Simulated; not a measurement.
These are results of DFT PBE, scalar-relativistic, plane waves, PAW, not measurements. The screen uses 420 eV, coarse Γ-centred meshes (up to 0.6 Å⁻¹ on the start cell), Gaussian smearing of 0.15 eV, tolerances of 0.08 eV/Å and 0.8 GPa and 16 steps at most, with the symmetry of each start kept. No spin polarisation. Energies are free energies per atom, good to some tens of meV/atom, end volumes are rough, and groups of ends are read at 0.1 Å.

Two unrelaxed guesses for Mg3CdSe2O2:

A.

```
CELL_PARAMETERS angstrom
3.90000 0.00000 0.00000
0.00000 3.90000 0.00000
0.00000 0.00000 9.35000
ATOMIC_POSITIONS crystal
Mg 0.50000 0.00000 0.14800
Mg 0.00000 0.50000 0.85200
Mg 0.50000 0.50000 0.50000
Cd 0.00000 0.00000 0.50000
Se 0.50000 0.00000 0.66000
Se 0.00000 0.50000 0.34000
O 0.00000 0.00000 0.00000
O 0.50000 0.50000 0.00000
```

B.

```
CELL_PARAMETERS angstrom
-2.74753 2.74753 5.91187
2.74753 -2.74753 5.91187
2.74753 2.74753 -5.91187
ATOMIC_POSITIONS crystal
Mg 0.75000 0.25000 0.50000
Mg 0.25000 0.75000 0.50000
Mg 0.50000 0.50000 0.00000
Cd 0.00000 0.00000 0.00000
Se 0.23151 0.23151 0.00000
Se 0.76849 0.76849 0.00000
O 0.50000 0.00000 0.50000
O 0.00000 0.50000 0.50000
```

Question: Which is lower as given, and which after relaxing?

Answer: As given, B is lower by 0.39 eV/atom. Relaxed, A is lower by 0.28 eV/atom, so the order turns round. A goes from P-4m2 at 17.8 Å³/atom to P-4m2 at 20.9 Å³/atom and gains 0.97 eV/atom. B goes from I4/mmm at 22.3 Å³/atom to I4/mmm at 16.7 Å³/atom and gains 0.31 eV/atom. The closest pair in A goes from Mg–O at 2.39 Å to Mg–O at 2.07 Å. The closest pair in B goes from Cd–Se at 2.74 Å to Mg–Se at 2.48 Å. At the end: counting O or Se atoms around Cd and Mg (for each partner element, those within 1.25 times its shortest distance or 1.15 times the sum of covalent radii, where it is the nearest in units of that sum or under 1.3; a plus sign parts groups by distance over the sum of covalent radii; a slash parts the counts of unlike sites), A has Mg 4/4+1, Cd 4 and B has Mg 2+4/4+2, Cd 2+4.

Cost: of two of the runs behind this (PBE cell relaxation; inputs of 8 atoms), the shorter took 32 s of wall time and the longer 68 s, on one thread of Arm Neoverse V1. Launch command: `dft run input.yaml --threads 1 --pin off --max-ram 2560MiB --backend cpu --events-out ev --progress --plain --runs-dir out`. The hosts were shared with other jobs. The program was a development build.
